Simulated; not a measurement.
Theory: DFT PBE, scalar-relativistic, plane waves, PAW. The final run on the 3-atom cell used 420 eV, a Γ-centred 12×12×1 mesh, 0.02 eV smearing and no spin polarisation.

Energies over the elements count from the elements' standard structures at the same level, with no fitted energy shifts. The references include grey tin.

Q: Suggest a trial structure for a two-dimensional semiconductor made of Se and Sn, with a gap near 0.8 eV, a formation energy near −0.34 eV/atom and about 4.3 Å² per atom, in a cell of 3 atoms. Its symmetry should be p-3m1 (No. 72).

A: SnSe₂, layer group p-3m1 (No. 72). Only a and b repeat, and vacuum parts the sheet from its images along c. Sn at height 1.60 Å has 6 Se at 2.74 Å; Se at height 3.19 Å has 3 Sn at 2.74 Å.

```xyz
3
Lattice="3.8686 0.0000 0.0000 -1.9343 3.3503 0.0000 0.0000 0.0000 29.9370" Properties=species:S:1:pos:R:3 pbc="T T F"
Sn    0.0000    0.0000    9.0000
Se    1.9343    1.1168   10.5957
Se    0.0000    2.2336    7.4043
```

- Area per atom: 4.32 Å²
- Thickness between the outermost nuclei: 3.19 Å
- Formation energy: −0.338 eV/atom
- Gap on the 12×12×1 mesh of the 3-atom cell: 0.80 eV

It was reached by relaxing an invented guess, and it needn't be the stable form of this composition. The answer needn't be unique; the calculation gave this one.

Kohn–Sham gaps at this level usually fall short of measured ones. The reference form of Se is held partly by dispersion forces, which this level lacks. A structure relaxed within its symmetry needn't be a true minimum.

Wall time of the runs with 3 atoms in the input, where recorded: PBE single point, 2.7 s; PBE cell relaxation, 18 s. They ran on one thread of AMD EPYC 9R45 (Zen 5). Launch command: `dft run input.yaml --threads 1 --pin off --max-ram 3072MiB --backend cpu --events-out ev --progress --plain --runs-dir out`. This isn't a like-for-like benchmark. The hosts were shared, and the program was a development build.
